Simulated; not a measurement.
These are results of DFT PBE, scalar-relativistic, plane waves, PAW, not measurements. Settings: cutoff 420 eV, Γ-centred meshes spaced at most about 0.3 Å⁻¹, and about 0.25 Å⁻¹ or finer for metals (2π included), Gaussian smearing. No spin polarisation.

These are static total energies at zero pressure.

Two relaxed structures of Zn3SnO3:

A.

```
Zn Sn O
1.0
     3.34026    0.00000    0.00000
    -1.67013    2.89275    0.00000
     0.00000    0.00000   10.82605
Zn Sn O
3 1 3
Direct
  0.66667 0.33333 0.48556
  0.33333 0.66667 0.24457
  0.00000 0.00000 0.00317
  0.33333 0.66667 0.78351
  0.66667 0.33333 0.67149
  0.33333 0.66667 0.43019
  0.00000 0.00000 0.18849
```

B.

```
Zn Sn O
1.0
     2.96654    0.00000    0.00000
     0.00000    2.96654    0.00000
     0.00000    0.00000   11.65725
Zn Sn O
3 1 3
Direct
  0.00000 0.00000 0.00000
  0.50000 0.50000 0.80953
  0.50000 0.50000 0.19047
  0.50000 0.50000 0.50000
  0.00000 0.00000 0.80748
  0.00000 0.00000 0.19252
  0.50000 0.50000 0.00000
```

Question: Which is lower in energy, and by how much?

Answer: A is lower, by 96 meV/atom. A has space group P3m1 (No. 156), 14.9 Å³/atom and no gap on its mesh; B has space group P4/mmm (No. 123), 14.7 Å³/atom and no gap. Counting O atoms around Sn and Zn (those within 1.25 times the shortest such distance or 1.15 times the sum of covalent radii, 1.27 where that leaves under three; the shortest distance is added where it exceeds 1.18 times the sum of covalent radii; a slash parts the counts of unlike sites), A has Zn 1/4, Sn 3 and B has Zn 5/6, Sn 8 from 4.2 Å. In A, around Zn on its first site lie 4 O at 2.01–2.02 Å; Sn is surrounded by 3 O at 2.28 Å; O on its first site is surrounded by 1 Zn at 2.01 Å and 3 Sn at 2.28 Å; 4 more sites not described. In B, Zn on a site of symmetry 4/mmm has 4 O at 2.10 Å and 2 O at 2.24 Å; around Sn lie 4 Sn at 2.97 Å; around O on a site of symmetry 4mm lie 4 Zn at 2.10 Å and 1 Zn at 2.24 Å; 2 more sites not described. Both come from invented guesses. The lowest form computed isn't among them: it has space group R3m (No. 160), 14.7 Å³/atom and lies 95 meV/atom below the best shown.

Weakly bound directions are ill-defined at this level, which has no dispersion term (P4/mmm), and this can change margins and order among such cells. Cells relaxed within their symmetry can be saddle points. Some structure types and database cells were kept out of the candidates from the start, so a known form may be missing.
